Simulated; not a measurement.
# NiSe2: how the settings move a single-point run

Aim: see which settings change the result for NiSe2, by how much, and at what cost. The cell is built on a prototype (3R-MoS2 type) and needn't be the phase found in nature.

Method: reference: DFT, PBE, plane waves, PAW.

3 further runs of the same task are left out: 3 that didn't finish.

## Step 1: The system as given

Symmetry: R3m, No. 160, trigonal system. The conventional cell has a = 3.475 Å, b = 3.475 Å, c = 16.284 Å, α = 90.00°, β = 90.00°, γ = 120.00°. Ni (site symmetry 3m) has 6 Se at 2.39 to 2.40 Å as nearest neighbours. Se (site symmetry 3m) is surrounded by 3 Ni at 2.40 Å and 1 Se at 2.62 Å. Around Se (site symmetry 3m) lie 3 Ni at 2.39 Å and 1 Se at 2.62 Å.

Structure file:

```cif
data_structure
_symmetry_space_group_name_H-M 'P 1'
_symmetry_Int_Tables_number 1
_cell_length_a 5.7869
_cell_length_b 5.7869
_cell_length_c 5.7869
_cell_angle_alpha 34.947
_cell_angle_beta 34.947
_cell_angle_gamma 34.947
_cell_volume 56.77
loop_
_atom_site_label
_atom_site_type_symbol
_atom_site_fract_x
_atom_site_fract_y
_atom_site_fract_z
_atom_site_occupancy
Ni1 Ni 0.99978 0.99978 0.99978 1
Se1 Se 0.41397 0.41397 0.41397 1
Se2 Se 0.25292 0.25292 0.25292 1
```

## Step 2: The reference run

input.yaml reads:

```yaml
crystal:
  lattice:
    - [1.7376013494, 1.0032046068, 5.427963696]
    - [-1.7376013494, 1.0032046068, 5.427963696]
    - [0.0, -2.0064092136, 5.427963696]
  atoms:
    - { symbol: Ni, position: [-0.0002246, -0.0002246, -0.0002246] }
    - { symbol: Se, position: [0.4139709119, 0.4139709119, 0.4139709119] }
    - { symbol: Se, position: [0.2529203547, 0.2529203547, 0.2529203547] }
kpoints:
  mp_grid: { grid: [6, 6, 6] }
hamiltonian:
  xc: pbe
scf:
  occupations: { method: fermi_dirac, width: 0.02 }
  n_extra_bands: 4
output:
  forces: true
  stress: true
  eigenvalues: true
```

Launch:

```console
dft run input.yaml --threads 4 --pin off --max-ram 3686MiB --backend cpu --events-out ev --progress --plain --runs-dir out
```

What it wrote (excerpt; [...] marks lines left out):

```text
Warning: RAYON_NUM_THREADS=4 ignored (pool sized by the plan → 4); use --threads N
[...]
scf.n_extra_bands = 4 over 25 filled bands (N_el = 50.0): the run solves 29 bands
[...]
Pseudopotentials: kind: paw
Pseudopotential: Ni, paw, valence charge 18, recommended cutoff 420 eV (normal), Ni.paw
Pseudopotential: Se, paw, valence charge 16, recommended cutoff 420 eV (normal), Se.paw
Functional definition: PBE
[...]
Crystal: 3 atoms, lattice volume = 56.771 Å³
Basis set: ecut = 420 eV, 1099 PW (Γ), FFT grids on a1−a3, a2−a3, a3, exchange–correlation on 48×48×80 points (8 copies of the dense FFT grid, shifted against one another)
Bands: 29, of which v1, the nominal top of the filled ones, is band 25 counted from 1 (24 counted from 0)
Symmetry: 6 space group operations
Space group: R3m (ITA 160), of the structure as read, at distance tolerance 3.8e-5 Å
k-points: 32 of 216 (time reversal used)
[...]
SCF iter   1: F=—  HF=-16778.219602 eV  |F-HF|=—  |Δ(HF+E_count)|=         —  Δρ=6.73e-3  dr2=1.42e-2  ethr=1.77e-3  ⟨swp⟩=6.1  Hψ=3583  notcnv=0
[...]
SCF iter   8: F=-16778.218437 eV  HF=-16778.218437 eV  |F-HF|=4.23e-9  |Δ(HF+E_count)|=   4.50e-8  Δρ=3.93e-6  dr2=7.91e-9  ethr=1.22e-10  ⟨swp⟩=3.0  Hψ=3557  notcnv=0
[...]
SCF converged after 8 iterations
Free energy (F): -16778.218437 eV
[...]
E sigma→0 (E₀):  -16778.216154 eV
Entropy (-TS):   -0.004565 eV (-1.522 meV/atom)
Fermi energy:    11.431459 eV
[...]
--- Forces (eV/Å), atoms counted from 1 ---
  atom   1  Ni     0.00000000     0.00000000     0.02103906
  atom   2  Se     0.00000000    -0.00000000     0.13135001
  atom   3  Se     0.00000000     0.00000000    -0.15243074
[...]
--- Stress (GPa, compression-positive) ---
        3.988962       0.000000       0.000000
        0.000000       3.988962      -0.000000
       -0.000000      -0.000000       1.937140
  P = ⅓ Tr σ = 3.3050 GPa (33.050 kbar)
--- Band table (eV; the first three rows and the last of 32) ---
[...]
```

It took 3 s on 4 threads of an x86-64 CPU, shared host; peak memory 0.38 GiB.

## Step 3: Changed: ecutwfc 750

Changes to input.yaml since step 2:

```diff
@@ -20 +20,3 @@
   eigenvalues: true
+basis:
+  ecutwfc: 750
```

Launch:

```console
dft run input.yaml --threads 4 --pin off --max-ram 3686MiB --backend cpu --events-out ev --progress --plain --runs-dir out
```

What it wrote (excerpt; [...] marks lines left out):

```text
Warning: RAYON_NUM_THREADS=4 ignored (pool sized by the plan → 4); use --threads N
[...]
scf.n_extra_bands = 4 over 25 filled bands (N_el = 50.0): the run solves 29 bands
[...]
[... 4 set-up lines as earlier in the session ...]
[...]
Crystal: 3 atoms, lattice volume = 56.771 Å³
Basis set: ecut = 750 eV, 2629 PW (Γ), FFT grids on a1−a3, a2−a3, a3, exchange–correlation on 64×64×108 points (8 copies of the dense FFT grid, shifted against one another)
Bands: 29, of which v1, the nominal top of the filled ones, is band 25 counted from 1 (24 counted from 0)
[... 2 set-up lines as earlier in the session ...]
k-points: 32 of 216 (time reversal used)
[...]
SCF iter   1: F=—  HF=-16778.224152 eV  |F-HF|=—  |Δ(HF+E_count)|=         —  Δρ=6.70e-3  dr2=1.43e-2  ethr=1.77e-3  ⟨swp⟩=6.1  Hψ=3635  notcnv=0
[...]
SCF iter   8: F=-16778.223014 eV  HF=-16778.223014 eV  |F-HF|=2.23e-9  |Δ(HF+E_count)|=   4.37e-8  Δρ=3.15e-6  dr2=8.64e-9  ethr=2.00e-10  ⟨swp⟩=4.1  Hψ=2959  notcnv=0
[...]
SCF converged after 8 iterations
Free energy (F): -16778.223014 eV
[...]
E sigma→0 (E₀):  -16778.220737 eV
Entropy (-TS):   -0.004553 eV (-1.518 meV/atom)
Fermi energy:    11.430354 eV
[...]
--- Forces (eV/Å), atoms counted from 1 ---
  atom   1  Ni     0.00000000     0.00000000     0.02112155
  atom   2  Se    -0.00000000    -0.00000000     0.13016532
  atom   3  Se     0.00000000     0.00000000    -0.15133811
[...]
--- Stress (GPa, compression-positive) ---
        3.984801       0.000000      -0.000000
        0.000000       3.984801      -0.000000
       -0.000000      -0.000000       1.925637
  P = ⅓ Tr σ = 3.2984 GPa (32.984 kbar)
--- Band table (eV; the first three rows and the last of 32) ---
[...]
```

Run time: 5.9 s. Hardware: 4 threads of an x86-64 CPU, shared host; peak memory 0.47 GiB.

Changing the cutoff moves the energy by -1.5 meV/atom. More plane waves (750 against 420 eV) lower the energy, so the reference carries about that much basis error. Cost: 5.9 s against 3 s.

## Step 4: Variant: occupations.method gaussian, occupations.width 0.2

Changes to input.yaml since step 2:

```diff
@@ -14,3 +14,3 @@
 scf:
-  occupations: { method: fermi_dirac, width: 0.02 }
+  occupations: { method: gaussian, width: 0.2 }
   n_extra_bands: 4
```

Launch:

```console
dft run input.yaml --threads 4 --pin off --max-ram 3686MiB --backend cpu --events-out ev --progress --plain --runs-dir out
```

What it wrote (excerpt; [...] marks lines left out):

```text
Warning: RAYON_NUM_THREADS=4 ignored (pool sized by the plan → 4); use --threads N
[...]
scf.n_extra_bands = 4 over 25 filled bands (N_el = 50.0): the run solves 29 bands
[...]
[... 4 set-up lines as earlier in the session ...]
[...]
Crystal: 3 atoms, lattice volume = 56.771 Å³
Basis set: ecut = 420 eV, 1099 PW (Γ), FFT grids on a1−a3, a2−a3, a3, exchange–correlation on 48×48×80 points (8 copies of the dense FFT grid, shifted against one another)
Bands: 29, of which v1, the nominal top of the filled ones, is band 25 counted from 1 (24 counted from 0)
[... 2 set-up lines as earlier in the session ...]
k-points: 32 of 216 (time reversal used)
[...]
SCF iter   1: F=—  HF=-16778.244438 eV  |F-HF|=—  |Δ(HF+E_count)|=         —  Δρ=5.03e-3  dr2=1.03e-2  ethr=1.77e-3  ⟨swp⟩=5.1  Hψ=3424  notcnv=0
[...]
SCF iter   7: F=-16778.244625 eV  HF=-16778.244625 eV  |F-HF|=1.33e-8  |Δ(HF+E_count)|=   4.36e-7  Δρ=6.56e-6  dr2=1.81e-8  ethr=2.00e-10  ⟨swp⟩=4.3  Hψ=4381  notcnv=0
[...]
SCF converged after 7 iterations
Free energy (F): -16778.244625 eV
[...]
E sigma→0 (E₀):  -16778.218732 eV
Entropy (-TS):   -0.051787 eV (-17.262 meV/atom)
Fermi energy:    11.371783 eV
[...]
--- Forces (eV/Å), atoms counted from 1 ---
  atom   1  Ni     0.00000000     0.00000000     0.00453531
  atom   2  Se     0.00000000    -0.00000000     0.23705423
  atom   3  Se    -0.00000000     0.00000000    -0.24158467
[...]
--- Stress (GPa, compression-positive) ---
        3.615358       0.000000      -0.000000
       -0.000000       3.615358      -0.000000
       -0.000000      -0.000000       2.813720
  P = ⅓ Tr σ = 3.3481 GPa (33.481 kbar)
--- Band table (eV; the first three rows and the last of 32) ---
[...]
```

Run time: 2.6 s. Hardware: 4 threads of an x86-64 CPU, shared host; peak memory 0.37 GiB.

Changing the smearing moves the energy by -0.9 meV/atom (σ→0 values), and the largest force goes from 0.15 to 0.24 eV/Å. Cost: 7 SCF cycles against 8.

## Step 5: Variant: occupations.method gaussian, occupations.width 0.001

Changes to input.yaml since step 2:

```diff
@@ -14,3 +14,3 @@
 scf:
-  occupations: { method: fermi_dirac, width: 0.02 }
+  occupations: { method: gaussian, width: 0.001 }
   n_extra_bands: 4
```

Launch:

```console
dft run input.yaml --threads 4 --pin off --max-ram 3686MiB --backend cpu --events-out ev --progress --plain --runs-dir out
```

What it wrote (excerpt; [...] marks lines left out):

```text
Warning: RAYON_NUM_THREADS=4 ignored (pool sized by the plan → 4); use --threads N
[...]
scf.n_extra_bands = 4 over 25 filled bands (N_el = 50.0): the run solves 29 bands
[...]
[... 4 set-up lines as earlier in the session ...]
[...]
Crystal: 3 atoms, lattice volume = 56.771 Å³
Basis set: ecut = 420 eV, 1099 PW (Γ), FFT grids on a1−a3, a2−a3, a3, exchange–correlation on 48×48×80 points (8 copies of the dense FFT grid, shifted against one another)
Bands: 29, of which v1, the nominal top of the filled ones, is band 25 counted from 1 (24 counted from 0)
[... 2 set-up lines as earlier in the session ...]
k-points: 32 of 216 (time reversal used)
[...]
SCF iter   1: F=—  HF=-16778.217749 eV  |F-HF|=—  |Δ(HF+E_count)|=         —  Δρ=6.99e-3  dr2=1.37e-2  ethr=1.77e-3  ⟨swp⟩=6.1  Hψ=3585  notcnv=0
[...]
SCF iter  14: F=-16778.216069 eV  HF=-16778.216069 eV  |F-HF|=6.06e-8  |Δ(HF+E_count)|=   6.25e-8  Δρ=1.33e-5  dr2=6.84e-8  ethr=2.00e-10  ⟨swp⟩=4.6  Hψ=3386  notcnv=0
[...]
SCF converged after 14 iterations
Free energy (F): -16778.216069 eV
[...]
E sigma→0 (E₀):  -16778.216061 eV
Entropy (-TS):   -0.000016 eV (-0.005 meV/atom)
Fermi energy:    11.450897 eV
[...]
--- Forces (eV/Å), atoms counted from 1 ---
  atom   1  Ni     0.00000000     0.00000000     0.02303751
  atom   2  Se     0.00000000    -0.00000000     0.08034887
  atom   3  Se     0.00000000     0.00000000    -0.10346784
[...]
--- Stress (GPa, compression-positive) ---
        4.203267       0.000000       0.000000
        0.000000       4.203267      -0.000000
        0.000000      -0.000000       1.621648
  P = ⅓ Tr σ = 3.3427 GPa (33.427 kbar)
--- Band table (eV; the first three rows and the last of 32) ---
[...]
```

It took 3.7 s on 4 threads of an x86-64 CPU, shared host; peak memory 0.38 GiB.

Changing the smearing moves the energy by 0.0 meV/atom (σ→0 values), and the largest force goes from 0.15 to 0.10 eV/Å. Cost: 14 SCF cycles against 8.

## Step 6: Changing settings: n_extra_bands 1

Changes to input.yaml since step 2:

```diff
@@ -15,3 +15,3 @@
   occupations: { method: fermi_dirac, width: 0.02 }
-  n_extra_bands: 4
+  n_extra_bands: 1
 output:
```

Launch:

```console
dft run input.yaml --threads 4 --pin off --max-ram 3686MiB --backend cpu --events-out ev --progress --plain --runs-dir out
```

What it wrote (excerpt; [...] marks lines left out):

```text
Warning: RAYON_NUM_THREADS=4 ignored (pool sized by the plan → 4); use --threads N
[...]
scf.n_extra_bands = 1 over 25 filled bands (N_el = 50.0): the run solves 26 bands
[...]
[... 4 set-up lines as earlier in the session ...]
[...]
Crystal: 3 atoms, lattice volume = 56.771 Å³
Basis set: ecut = 420 eV, 1099 PW (Γ), FFT grids on a1−a3, a2−a3, a3, exchange–correlation on 48×48×80 points (8 copies of the dense FFT grid, shifted against one another)
Bands: 26, of which v1, the nominal top of the filled ones, is band 25 counted from 1 (24 counted from 0)
[... 2 set-up lines as earlier in the session ...]
k-points: 32 of 216 (time reversal used)
[...]
SCF iter   1: F=—  HF=-16778.219775 eV  |F-HF|=—  |Δ(HF+E_count)|=         —  Δρ=6.67e-3  dr2=1.41e-2  ethr=1.77e-3  ⟨swp⟩=6.1  Hψ=3155  notcnv=0
[...]
SCF iter   8: F=-16778.218437 eV  HF=-16778.218437 eV  |F-HF|=6.73e-10  |Δ(HF+E_count)|=   4.55e-8  Δρ=2.53e-6  dr2=3.37e-9  ethr=1.06e-10  ⟨swp⟩=3.0  Hψ=2956  notcnv=0
[...]
SCF converged after 8 iterations
Free energy (F): -16778.218437 eV
[...]
E sigma→0 (E₀):  -16778.216154 eV
Entropy (-TS):   -0.004565 eV (-1.522 meV/atom)
Fermi energy:    11.431467 eV
[...]
--- Forces (eV/Å), atoms counted from 1 ---
  atom   1  Ni     0.00000000     0.00000000     0.02104084
  atom   2  Se     0.00000000    -0.00000000     0.13135587
  atom   3  Se     0.00000000     0.00000000    -0.15243405
[...]
--- Stress (GPa, compression-positive) ---
        3.988847       0.000000       0.000000
        0.000000       3.988847      -0.000000
        0.000000      -0.000000       1.937139
  P = ⅓ Tr σ = 3.3049 GPa (33.049 kbar)
--- Band table (eV; the first three rows and the last of 32) ---
[... band rows left out ...]
[...]
```

Run time: 3.6 s. Hardware: 4 threads of an x86-64 CPU, shared host; peak memory 0.38 GiB.

Energy and cycle count are those of the reference, so the change (band count) left the result and the number of cycles as they were.

## Step 7: Changed: occupations.method methfessel_paxton, occupations.width 0.001

Changes to input.yaml since step 2:

```diff
@@ -14,3 +14,3 @@
 scf:
-  occupations: { method: fermi_dirac, width: 0.02 }
+  occupations: { method: methfessel_paxton, width: 0.001 }
   n_extra_bands: 4
```

Launch:

```console
dft run input.yaml --threads 4 --pin off --max-ram 3686MiB --backend cpu --events-out ev --progress --plain --runs-dir out
```

What it wrote (excerpt; [...] marks lines left out):

```text
Warning: RAYON_NUM_THREADS=4 ignored (pool sized by the plan → 4); use --threads N
[...]
scf.n_extra_bands = 4 over 25 filled bands (N_el = 50.0): the run solves 29 bands
[...]
[... 4 set-up lines as earlier in the session ...]
[...]
Crystal: 3 atoms, lattice volume = 56.771 Å³
Basis set: ecut = 420 eV, 1099 PW (Γ), FFT grids on a1−a3, a2−a3, a3, exchange–correlation on 48×48×80 points (8 copies of the dense FFT grid, shifted against one another)
Bands: 29, of which v1, the nominal top of the filled ones, is band 25 counted from 1 (24 counted from 0)
[... 2 set-up lines as earlier in the session ...]
k-points: 32 of 216 (time reversal used)
[...]
SCF converged after 14 iterations
Stability not checked: this state was not tested for a lower state beside it, because cold or Methfessel-Paxton smearing, or corrected tetrahedra, fill the levels in a way that the test cannot read (fill_not_monotonic; see scf.lower_state_search)
Free energy (F): -16778.216061 eV
[...]
E sigma→0 (E₀):  -16778.216059 eV
Entropy (-TS):   -0.000008 eV (-0.003 meV/atom)
Fermi energy:    11.450983 eV
[...]
--- Forces (eV/Å), atoms counted from 1 ---
  atom   1  Ni     0.00000000     0.00000000     0.02294742
  atom   2  Se     0.00000000    -0.00000000     0.08031963
  atom   3  Se     0.00000000     0.00000000    -0.10345287
[...]
--- Stress (GPa, compression-positive) ---
        4.202696       0.000000       0.000000
        0.000000       4.202696      -0.000000
       -0.000000      -0.000000       1.621700
  P = ⅓ Tr σ = 3.3424 GPa (33.424 kbar)
--- Band table (eV; the first three rows and the last of 32) ---
[...]
```

Wall time 3.8 s (4 threads of an x86-64 CPU, shared host); peak memory 0.38 GiB.

Changing the smearing moves the energy by 0.0 meV/atom (σ→0 values), and the largest force goes from 0.15 to 0.10 eV/Å. Cost: 14 SCF cycles against 8.

## Step 8: Changing settings: xc_grid 1

Changes to input.yaml since step 2:

```diff
@@ -20 +20,3 @@
   eigenvalues: true
+basis:
+  xc_grid: 1
```

Launch:

```console
dft run input.yaml --threads 4 --pin off --max-ram 3686MiB --backend cpu --events-out ev --progress --plain --runs-dir out
```

What it wrote (excerpt; [...] marks lines left out):

```text
Warning: RAYON_NUM_THREADS=4 ignored (pool sized by the plan → 4); use --threads N
[...]
scf.n_extra_bands = 4 over 25 filled bands (N_el = 50.0): the run solves 29 bands
[...]
[... 4 set-up lines as earlier in the session ...]
[...]
Crystal: 3 atoms, lattice volume = 56.771 Å³
Basis set: ecut = 420 eV, 1099 PW (Γ), FFT grids on a1−a3, a2−a3, a3
Bands: 29, of which v1, the nominal top of the filled ones, is band 25 counted from 1 (24 counted from 0)
[... 2 set-up lines as earlier in the session ...]
k-points: 32 of 216 (time reversal used)
[...]
SCF iter   1: F=—  HF=-16778.219595 eV  |F-HF|=—  |Δ(HF+E_count)|=         —  Δρ=6.73e-3  dr2=1.42e-2  ethr=1.77e-3  ⟨swp⟩=6.1  Hψ=3583  notcnv=0
[...]
SCF iter   8: F=-16778.218434 eV  HF=-16778.218434 eV  |F-HF|=4.33e-9  |Δ(HF+E_count)|=   4.50e-8  Δρ=3.96e-6  dr2=7.94e-9  ethr=1.21e-10  ⟨swp⟩=3.0  Hψ=3558  notcnv=0
[...]
SCF converged after 8 iterations
Free energy (F): -16778.218434 eV
[...]
E sigma→0 (E₀):  -16778.216152 eV
Entropy (-TS):   -0.004565 eV (-1.522 meV/atom)
Fermi energy:    11.431459 eV
[...]
--- Forces (eV/Å), atoms counted from 1 ---
  atom   1  Ni     0.00000000     0.00000000     0.02104603
  atom   2  Se     0.00000000    -0.00000000     0.13136593
  atom   3  Se     0.00000000     0.00000000    -0.15244695
[...]
--- Stress (GPa, compression-positive) ---
        3.989007       0.000000      -0.000000
        0.000000       3.989007      -0.000000
       -0.000000      -0.000000       1.937239
  P = ⅓ Tr σ = 3.3051 GPa (33.051 kbar)
--- Band table (eV; the first three rows and the last of 32) ---
[...]
```

Run time: 3.1 s. Hardware: 4 threads of an x86-64 CPU, shared host; peak memory 0.37 GiB.

Changing the numerical grids leaves the energy as it was (0.0 meV/atom).

## Step 9: Side by side

| run | ending | energy change | pressure (GPa) | gap (eV) | force (eV/Å) | cycles | time |
| --- | --- | --- | --- | --- | --- | --- | --- |
| reference | converged | 0 | 3.3 | 0.00 | 0.15 | 8 | 3 s |
| 1: ecutwfc 750 | converged | -1.5 meV/atom | 3.3 | 0.00 | 0.15 | 8 | 5.9 s |
| 2: occupations.method gaussian, occupations.width 0.2 | converged | -0.9 meV/atom (σ→0) | 3.3 | 0.00 | 0.24 | 7 | 2.6 s |
| 3: occupations.method gaussian, occupations.width 0.001 | converged | 0.0 meV/atom (σ→0) | 3.3 | 0.00 | 0.10 | 14 | 3.7 s |
| 4: n_extra_bands 1 | converged | 0.0 meV/atom | 3.3 | 0.00 | 0.15 | 8 | 3.6 s |
| 5: occupations.method methfessel_paxton, occupations.width 0.001 | converged | 0.0 meV/atom (σ→0) | 3.3 | 0.00 | 0.10 | 14 | 3.8 s |
| 6: xc_grid 1 | converged | 0.0 meV/atom | 3.3 | 0.00 | 0.15 | 8 | 3.1 s |

Residual by cycle in the longest SCF loop of each run; runs are numbered as in the table. The quantity is the density residual dr2, in eV.

```csv
cycle,reference,run 1,run 2,run 3,run 4,run 5,run 6
1,0.0142,0.0143,0.0103,0.0137,0.0141,0.0137,0.0142
2,0.00508,0.0105,0.00518,0.0107,0.00442,0.0111,0.00508
3,0.00462,0.0062,0.00333,0.0111,0.00424,0.0117,0.00462
5,1.9e-4,1.2e-4,9.7e-5,0.00426,1.7e-4,0.00515,1.9e-4
6,1.6e-6,4.9e-7,8.6e-7,0.00114,8.4e-7,0.0022,1.6e-6
7,6.1e-8,1.4e-7,1.8e-8,5.8e-5,5.3e-8,1.3e-4,6.1e-8
8,7.9e-9,8.6e-9,-,4.4e-5,3.4e-9,6.4e-5,7.9e-9
9,-,-,-,3.1e-5,-,4.9e-5,-
10,-,-,-,2.5e-5,-,4.4e-5,-
12,-,-,-,1.3e-6,-,1.2e-5,-
13,-,-,-,2.3e-7,-,4.9e-6,-
14,-,-,-,6.8e-8,-,1.0e-7,-
```

**Reading.** Of the variants the dearest is «ecutwfc 750» (5.9 s), the cheapest «occupations.method gaussian, occupations.width 0.2» (2.6 s), on a shared host. The reference has no spin polarisation; with Ni present, a magnetic state may lie lower.
